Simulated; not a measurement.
# Calculated coordination and 17O quadrupole coupling for V2O3 at a changed volume

Cell: a COD entry, relaxed with PBE at fixed cell and then changed (volume scaled by 0.98, ions relaxed).

```cif
data_V2O3
_symmetry_space_group_name_H-M 'C2/c'
_symmetry_Int_Tables_number 15
_cell_length_a 8.5518
_cell_length_b 4.9691
_cell_length_c 5.5060
_cell_angle_alpha 90.000
_cell_angle_beta 122.982
_cell_angle_gamma 90.000
loop_
_atom_site_label
_atom_site_type_symbol
_atom_site_symmetry_multiplicity
_atom_site_Wyckoff_symbol
_atom_site_fract_x
_atom_site_fract_y
_atom_site_fract_z
V V 8 f 0.4098 0.2484 0.9749
O5 O 8 f 0.8382 0.9140 0.2470
O9 O 4 e 0.5000 0.0734 0.7500
```

One atom of each set is listed; the run and its k-mesh use a cell of 10 atoms with edges of 4.95, 4.95, 5.51 Å.

All values are calculated (DFT, PBE, plane waves and PAW, scalar-relativistic, collinear spin, 420 eV cutoff, Γ-centred 9×9×8 k-points, Fermi–Dirac smearing 0.05 eV), not measured. Start moments as typed (μB): 2 on each V, none on the rest.

Q(17O) = -25.58 mb.

(1) Rank these O sites by |C_Q|, smallest first.
A. O5: 4 V at 1.95–2.07 Å
B. O9: 4 V at 1.98–2.04 Å

## Answers

(1) A (2.28 MHz, η = 0.25), B (2.59 MHz, η = 0.05).

With no gap above 0.1 eV, as in a metal, the gradients converge slowly in k; expect changes of a tenth or more on a denser mesh. Semilocal functionals can leave a metal where correlation in the d or f shell opens a gap in the real compound, and that would change the values at and beside V. Measured V2O3 orders antiferromagnetically, but in this run all moments are parallel, as the start or the cell imposes: fields and spin densities carried over to other atoms belong to this order alone, and gaps, moments and gradients can differ too.

Cost: the run behind this (10 atoms in its input) needed 63 s on 4 threads of Intel Xeon Platinum 8488C (Sapphire Rapids), with a peak memory of 2 GiB. Command: `dft run input.yaml --threads 4 --pin off --max-ram 8192MiB --backend cpu --events-out ev --progress --plain --runs-dir out`. The host was shared with other jobs. The program was a development build.
